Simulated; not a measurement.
The calculation used DFT PBE, scalar-relativistic, plane waves, PAW. All cells share a 420 eV cutoff and Γ-centred k meshes spaced at most about 0.3 Å⁻¹ (about 0.25 or finer for metals, 2π included). No spin polarisation in the final relaxations.

Temperature and zero-point effects are left out.

Compare these two cells of In3GaN2, each relaxed at this level.

A.

```
CELL_PARAMETERS angstrom
5.97815 0.00000 0.00000
0.00000 5.97815 0.00000
0.00000 0.00000 7.58695
ATOMIC_POSITIONS crystal
In 0.00000 0.50000 0.50000
In 0.50000 0.00000 0.50000
In 0.50000 0.50000 0.50000
Ga 0.50000 0.50000 0.00000
N 0.50000 0.50000 0.76998
N 0.50000 0.50000 0.23002
```

B.

```
CELL_PARAMETERS angstrom
6.28132 0.00000 0.00000
-3.14066 5.43978 0.00000
0.00000 0.00000 3.14961
ATOMIC_POSITIONS crystal
In 0.00000 0.50000 0.00000
In 0.50000 0.00000 0.00000
In 0.50000 0.50000 0.00000
Ga 0.00000 0.00000 0.50000
N 0.33333 0.66667 0.50000
N 0.66667 0.33333 0.50000
```

Question: Which is lower in energy, and by how much?

Answer: B is lower, by 0.37 eV/atom. A has space group P4/mmm (No. 123), 45.2 Å³/atom and no gap on its mesh; B has space group P6/mmm (No. 191), 17.9 Å³/atom and no gap. Counting N atoms around Ga and In (those within 1.25 times the shortest such distance or 1.15 times the sum of covalent radii; the shortest distance is added where it is long for a bond; a slash parts the counts of unlike sites), A has In 2/4 from 3.6 Å, Ga 2 and B has In 4, Ga 6 from 3.6 Å. The denser one is the lower, and pressure would at first widen the difference. Even the lower one lies +0.67 eV/atom against the reference forms of the elements (uncorrected), so neither is stable at this level. In A, around In on a site of symmetry mmm lie 2 In at 2.99 Å; Ga has 2 N at 1.75 Å; around N lie 1 Ga at 1.75 Å and 1 In at 2.05 Å; 1 more site not described. In B, In is surrounded by 4 N at 2.40 Å, 6 In at 3.14–3.15 Å and 4 Ga at 3.51 Å; Ga has 2 Ga at 3.15 Å and 12 In at 3.51 Å; N is surrounded by 6 In at 2.40 Å. Both come from invented guesses. A third cell relaxed alike, in P-6m2, lies 0.32 eV/atom below the lower of the two.

Cells relaxed within their symmetry can be saddle points.

Timing: 3 of the runs behind this (PBE cell relaxation; inputs of 6 atoms) took 71 s to 6.4 min of wall time each, on one thread of Arm Neoverse V1. Launch command: `dft run input.yaml --threads 1 --pin off --max-ram 2560MiB --backend cpu --events-out ev --progress --plain --runs-dir out`. The hosts were shared with other jobs. The program was a development build.
